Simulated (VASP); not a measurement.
# BiCl₃: screened Coulomb integrals of an active space by constrained RPA

BiCl₃, molecule in box, 4 atoms in the cell. PBE, constrained RPA for the effective Coulomb interaction; PAW potentials Cl_GW, Bi_d_GW (PBE set).

Target states: HOMO-1 to LUMO+1; Empty bands asked for: 150; Cutoff of the response function (eV): 100.

## Input

INCAR.step1:
```
SYSTEM = BiCl3
  ALGO = Normal
  EDIFF = 1E-7
  ENCUT = 350
  GGA = PE
  ISMEAR = -1
  LASPH = .True.
  LCHARG = .False.
  LWAVE = .True.
  NELM = 150
  PREC = Accurate
  SIGMA = 0.02
```

INCAR.step2, as INCAR.step1 but for:
```
- ALGO = Normal
- NELM = 150
+ ALGO = Exact
+ LOPTICS = .True.
+ NBANDS = 169
+ NELM = 1
```

INCAR.step3:
```
  ALGO = CRPA
  ENCUT = 350
  ENCUTGW = 100
  GGA = PE
  ISMEAR = -1
  LASPH = True
  LCHARG = False
  LOCALIZED_BASIS = BLOCH
  LWAVE = False
  NBANDS = 172
  NCRPA_BANDS = 18 19 20 21
  NTARGET_STATES = 18 19 20 21
  PREC = Accurate
  PRECFOCK = Fast
  SIGMA = 0.02
```

KPOINTS:
```
k-points
0
Gamma
  1 1 1
```

POSCAR:
```
BiCl3
1.0
    7.3500000000      0.0000000000      0.0000000000
    0.0000000000      9.0600000000      0.0000000000
    0.0000000000      0.0000000000      8.6900000000
Cl Bi
3 1
Direct
    0.6260612300      0.5773013200      0.6834925200
    0.5104965900      0.3037472400      0.3894303800
    0.4306870700      0.6962527600      0.3165074800
    0.3739387700      0.5149172200      0.5158745600
```

Commands (each step's output is kept before the next begins):
```
cat potpaw_PBE.64/Cl_GW/POTCAR potpaw_PBE.64/Bi_d_GW/POTCAR > POTCAR
cp INCAR.step1 INCAR
mpirun -np 4 vasp_std > vasp.out
cp INCAR.step2 INCAR
mpirun -np 4 vasp_std > vasp.out
cp INCAR.step3 INCAR
mpirun -np 4 vasp_std > vasp.out
```

## Result

- Screened Coulomb integral, mean over all pairs of target states (eV): 5.21
- Bare Coulomb integral, mean over all pairs (eV): 6.88
- Screened exchange between different states, mean (eV): 0.20
- Bare exchange between different states, mean (eV): 0.33

Target levels:

| Band | Energy (eV) | Occupation |
|---|---|---|
| 18 | -6.33 | 1.00 |
| 19 | -6.27 | 1.00 |
| 20 | -1.61 | 0.00 |
| 21 | -1.37 | 0.00 |

Screened density-density integrals (eV):

| Band | 18 | 19 | 20 | 21 |
|---|---|---|---|---|
| 18 | 5.84 | 5.25 | 4.93 | 4.86 |
| 19 | 5.25 | 5.57 | 5.08 | 5.09 |
| 20 | 4.93 | 5.08 | 5.55 | 5.14 |
| 21 | 4.86 | 5.09 | 5.14 | 5.65 |

Screened exchange integrals (eV):

| Band | 18 | 19 | 20 | 21 |
|---|---|---|---|---|
| 18 | 5.84 | 0.20 | 0.10 | 0.13 |
| 19 | 0.20 | 5.57 | 0.20 | 0.30 |
| 20 | 0.10 | 0.20 | 5.55 | 0.26 |
| 21 | 0.13 | 0.30 | 0.26 | 5.65 |

Bare density-density integrals (eV):

| Band | 18 | 19 | 20 | 21 |
|---|---|---|---|---|
| 18 | 8.18 | 7.20 | 6.37 | 6.10 |
| 19 | 7.20 | 7.49 | 6.62 | 6.54 |
| 20 | 6.37 | 6.62 | 7.43 | 6.88 |
| 21 | 6.10 | 6.54 | 6.88 | 7.62 |

Limits: another level lies only 0.07 eV from the targets, so small changes of the settings can swap it in; the molecule sits in a small periodic box, whose images bear on all the integrals, and no larger one was tried.

VASP 6.6.1 took 975 s on 4 cores (AMD EPYC 7R13 (Zen 3)), a shared host.
